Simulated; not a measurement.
Input and output for BeS (begun as buckled honeycomb sheet, now flat): DFT, PBE, norm-conserving pseudopotentials, the program's default files, scalar-relativistic.

The layer was relaxed from a prototype, whose stability wasn't tested.

Command: `dft run input.yaml --threads 2 --pin off --max-ram 4096MiB --backend cpu --events-out ev --progress --plain --runs-dir out` It took 7.1 s on 2 threads of AMD EPYC 9R45 96-Core Processor (Zen 5), on a shared host, peak memory 1 GiB.

```yaml
crystal:
  lattice:
    - [3.4534932684, 0.0, 0.0]
    - [-1.7267466342, 2.9908129022, 0.0]
    - [0.0, 0.0, 16.0001]
  atoms:
    - { symbol: Be, position: [0.3333333333, 0.6666666667, 0.4999961215] }
    - { symbol: S, position: [0.6666666667, 0.3333333333, 0.5000038785] }
kpoints:
  mp_grid: { grid: [12, 12, 1] }
scf:
  occupations: { method: fermi_dirac, width: 0.02 }
hamiltonian:
  xc: pbe
  pseudopotentials: { kind: nc }
output:
  forces: true
  stress: true
  eigenvalues: true
efield:
  axis: 3
  amplitude: 0
  dipole_correction: true
```

Output:

```
Engine: dft
Pseudopotentials: kind: nc
Pseudopotential: Be, nc, valence charge 4, recommended cutoff 1800 eV (normal), Be.nc.paw
Pseudopotential: S, nc, valence charge 6, recommended cutoff 770 eV (normal), S.nc.paw (PseudoDojo's, or run here from an input of PseudoDojo's: the run reads no file of this project's for it)
Functional definition: PBE
  parameter kappa = 0.804
  parameter beta = 0.06672455060314922
  exchange = pbe_x(kappa = kappa, mu = beta*pi^2/3)
  correlation = pbe_c(beta = beta)
Crystal: 2 atoms, lattice volume = 165.261 Å³
Basis set: ecut = 1800 eV, 28557 PW (Γ), exchange–correlation on 96×96×450 points (8 copies of the dense FFT grid, shifted against one another)
Bands: 9, of which v1, the nominal top of the filled ones, is band 5 counted from 1 (4 counted from 0)
Symmetry: 6 space group operations
Space group: P3m1 (ITA 156), of the structure as read, at distance tolerance 5.5e-5 Å
k-points: 19 of 144 (time reversal used)
Non-local potential: Be, projectors of the file, l = 0: 2, l = 1: 2
Non-local potential: S, projectors of the file, l = 0: 2, l = 1: 2, l = 2: 2
Initial density: superposition of atomic densities (neutral atoms: chi_scale 0, normalization atom)
Initial wavefunctions: pseudopotential atomic-orbital guess
Functional: x = pbe(κ = 0.804, μ = 0.2195149727645171), c = pbe(β = 0.06672455060314922)
SCF iter   1: F=—  HF=-692.864545 eV  |F-HF|=—  |Δ(HF+E_count)|=         —  Δρ=2.31e-2  dr2=1.10e0  ethr=3.10e-3  p=0.000 e·Å  D=2.38e-13 V/Å  ΔV_dip=-0.00 eV  dr2_dipole=2.66e-8  V_vac-E_F(+/−)=5.97/5.97 eV  ⟨swp⟩=12.7  Hψ=2290  notcnv=0
efield: sawtooth ramp at fractional position 0.9500 (placed from the atoms, in the widest stretch of the axis that holds none; the zero of the levels goes with the place), width 0.1000; the density the first Hamiltonian is built on has a dipole p = 0.000 e·Å; the dipole correction subtracts the counter field D = 2.38e-13 V/Å, which shifts the + side's vacuum level by -0.00 eV against the − side's; the planar-averaged density in the ramp window peaks in size at 1.4e-9 e/Å³
preconditioner: auto → none  [insulator: Δε(μ)=4.825 eV  Ē_g=12.179 eV  σ=0.020 eV  W_gap=1.00  n_scr=8 (ndim 8)  ℏωp=8.2 eV  f_vac=0.692  D(μ)=0.00/eV (n_scr^D=0)  ε∞_Penn≈1.5]
SCF iter   2: F=—  HF=-692.561735 eV  |F-HF|=—  |Δ(HF+E_count)|=   3.03e-1  Δρ=1.01e-2  dr2=1.16e-1  ethr=3.10e-3  p=-0.000 e·Å  D=-1.21e-4 V/Å  ΔV_dip=0.00 eV  dr2_dipole=6.50e-8  V_vac-E_F(+/−)=4.62/4.62 eV  ⟨swp⟩=3.0  Hψ=538  notcnv=0
SCF iter   3: F=—  HF=-692.547981 eV  |F-HF|=—  |Δ(HF+E_count)|=   1.38e-2  Δρ=2.99e-3  dr2=1.23e-2  ethr=1.16e-3  p=0.000 e·Å  D=1.31e-4 V/Å  ΔV_dip=-0.00 eV  dr2_dipole=1.35e-7  V_vac-E_F(+/−)=4.33/4.33 eV  ⟨swp⟩=3.3  Hψ=379  notcnv=0
SCF iter   4: F=—  HF=-692.549689 eV  |F-HF|=—  |Δ(HF+E_count)|=   1.71e-3  Δρ=5.91e-4  dr2=5.57e-4  ethr=1.23e-4  p=-0.000 e·Å  D=-2.08e-4 V/Å  ΔV_dip=0.00 eV  dr2_dipole=1.77e-7  V_vac-E_F(+/−)=4.19/4.18 eV  ⟨swp⟩=3.3  Hψ=372  notcnv=0
SCF iter   5: F=—  HF=-692.549948 eV  |F-HF|=—  |Δ(HF+E_count)|=   2.59e-4  Δρ=7.87e-5  dr2=2.38e-5  ethr=5.57e-6  p=0.001 e·Å  D=6.76e-4 V/Å  ΔV_dip=-0.01 eV  dr2_dipole=2.78e-6  V_vac-E_F(+/−)=4.19/4.20 eV  ⟨swp⟩=2.0  Hψ=311  notcnv=0
SCF iter   6: F=—  HF=-692.549950 eV  |F-HF|=—  |Δ(HF+E_count)|=   2.09e-6  Δρ=4.41e-5  dr2=9.93e-6  ethr=2.38e-7  p=-0.000 e·Å  D=-5.40e-4 V/Å  ΔV_dip=0.01 eV  dr2_dipole=1.57e-6  V_vac-E_F(+/−)=4.19/4.19 eV  ⟨swp⟩=2.6  Hψ=269  notcnv=0
SCF iter   7: F=—  HF=-692.549947 eV  |F-HF|=—  |Δ(HF+E_count)|=   2.78e-6  Δρ=1.07e-5  dr2=2.85e-7  ethr=9.93e-8  p=-0.000 e·Å  D=-1.04e-4 V/Å  ΔV_dip=0.00 eV  dr2_dipole=3.65e-8  V_vac-E_F(+/−)=4.19/4.19 eV  ⟨swp⟩=2.2  Hψ=218  notcnv=0
SCF iter   8: F=-692.549947 eV  HF=-692.549947 eV  |F-HF|=1.58e-9  |Δ(HF+E_count)|=   3.24e-8  Δρ=1.85e-6  dr2=5.20e-9  ethr=1.00e-9  p=-0.000 e·Å  D=-3.64e-5 V/Å  ΔV_dip=0.00 eV  dr2_dipole=2.90e-10  V_vac-E_F(+/−)=4.19/4.19 eV  ⟨swp⟩=9.5  Hψ=1099  notcnv=0
SCF 1 converged in 8 iterations: F = -692.549947 eV  dr2 = 5.20e-9
SCF converged after 8 iterations
Free energy (F): -692.549947 eV
Harris-Foulkes:  -692.549947 eV  (|F-HF|=1.58e-9)
Internal energy: -692.549947 eV  (E = F + TS)
E sigma→0 (E₀):  -692.549947 eV
Fermi energy:    -2.217334 eV
Dipole field:    D = -0.000011 V/Å  (p = -0.000010 e·Å, saw-weighted, corrected)
Work function:   Φ+ = 4.1888 eV   Φ− = 4.1886 eV
Levels:          The Fermi level and band energies are counted from a zero that moves with the ramp; work functions are not
--- Per-component energies (eV) ---
  E_band       = -277.093125
  E_kinetic    = 402.205964
  E_local      = -2226.663945  (includes V_loc(G=0)·N_el)
  E_nonlocal   = -257.148823
  E_hartree    = 990.270825
  E_xc         = -158.062372
  E_vxc        = -176.028456  (∫ρ·V_xc dr)
  E_efield     = 0.000000  (sawtooth field / dipole correction)
  E_vefield    = 0.000000  (∫n·V_field dr)
  E_ewald      = 556.848404
  E_smearing   = -0.000000  (= −TS)
  E_closure    = -0.000000  (closes the sum)
  Σ components = -692.549947   (vs F -692.549947, Δ=0.00e0)
--- Forces (eV/Å), atoms counted from 1 ---
  atom   1  Be     0.00000000    -0.00000000     0.00017960
  atom   2  S      0.00000000    -0.00000000    -0.00021060
  max |Σ_I F_I| component: 3.10e-5 eV/Å
--- Stress (GPa, compression-positive) ---
        0.025065       0.000000       0.000000
        0.000000       0.025065       0.000000
        0.000000       0.000000       0.000043
  P = ⅓ Tr σ = 0.0167 GPa (0.167 kbar)
--- Band table (eV; the first three rows and the last of 19) ---
  k-point 0: bands = ["-103.1077", "-16.6151", "-6.5057", "-5.0083", "-5.0083", "0.5333", "1.7977", "2.0987", "2.1243"]
  k-point 1: bands = ["-103.1077", "-16.5600", "-6.4234", "-5.3662", "-5.1360", "0.6948", "1.8899", "1.9537", "2.3553"]
  k-point 2: bands = ["-103.1077", "-16.4018", "-6.2166", "-6.1831", "-5.4489", "1.0303", "1.8527", "2.1121", "2.7695"]
  k-point 18: bands = ["-103.1077", "-15.4263", "-8.2827", "-8.1351", "-4.4532", "0.1595", "3.6359", "4.9723", "5.2494"]
```

The norm-conserving files are those that the library serves for this functional.
